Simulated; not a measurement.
**rocksalt-structured ScS**

**The experiment.** The Crystallography Open Database holds a cell as deposited of cubic ScS (space group Fm-3m), temperature not stated (1970): a = 5.166 Å, 17.23 Å³/atom.

Method: PBE, scalar-relativistic; no spin polarisation; PAW, 420 eV, 12×12×12 k-mesh, Gaussian smearing of 0.05 eV. The datasets are the program's generated set soft_2.

```cif
data_structure
_symmetry_space_group_name_H-M 'Fm-3m'
_symmetry_Int_Tables_number 225
_cell_length_a 5.2167
_cell_length_b 5.2167
_cell_length_c 5.2167
_cell_angle_alpha 90.000
_cell_angle_beta 90.000
_cell_angle_gamma 90.000
_cell_volume 141.97
loop_
_atom_site_label
_atom_site_type_symbol
_atom_site_symmetry_multiplicity
_atom_site_Wyckoff_symbol
_atom_site_fract_x
_atom_site_fract_y
_atom_site_fract_z
_atom_site_occupancy
Sc1 Sc 4 b 0.50000 0.00000 0.00000 1
S1 S 4 a 0.00000 0.00000 0.00000 1
```

The start was a prototype's sites filled with these elements; the Crystallography Open Database holds the compound in this structure.

The cell above was scaled in volume, its shape and atoms being fixed by the lattice's symmetry. Energies are counted from the cell above.

Cell and atoms are those of this level's equilibrium.

```csv
V (Å³/atom),ΔE (meV/atom),P (GPa)
16.77,18.5,6.4
17.04,9.5,4.4
17.39,?,?
17.75,0.0,0.0
18.10,2.1,-1.9
18.46,8.3,-3.6
18.99,24.1,-5.8
19.52,46.7,-7.7
```

Task: Fill in the withheld row.

Result: ΔE (meV/atom): 2.3, P (GPa): 2.1.

Task: What do the points give for the equilibrium volume, the bulk modulus and its pressure derivative (third-order Birch–Murnaghan)?

Result: V0 = 17.74 Å³/atom, B0 = 100 GPa, B0′ = 4.3.

B0·V0 = 99.8 GPa × 17.74 Å³ = 11.06 eV/atom sets the scale: near the minimum ΔE ≈ ½ B0 V0 x², with x = V/V0 − 1, and a pressure of 1.0 GPa squeezes the volume by about 1 %. At the ends of the curve: x = −5.5 % predicts 16.7 meV/atom and the run gives 18.5; x = +10.0 % predicts 55.3 meV/atom and the run gives 46.7. The curve is steeper than the parabola on the compressed side and flatter on the expanded side: the bulk modulus rises with pressure.

**Against experiment.** PBE gives 5.217 Å and 17.75 Å³/atom, +3.0 % in volume (+1.0 % in length) from the database's cell. PBE usually overestimates volumes by a few per cent.

The cell is a metal with an odd number of electrons, and spin polarisation wasn't tried.

Cost: 8 of the runs behind this (PBE single point; inputs of 2 atoms) needed 0.51 to 4 s of wall time each (median 0.63 s), on 4 threads of Arm Neoverse V2. Launch command: `dft run input.yaml --threads 4 --pin off --max-ram 7168MiB --backend cpu --events-out ev --progress --plain --runs-dir out`. The hosts were shared with other jobs. The program was a development build.
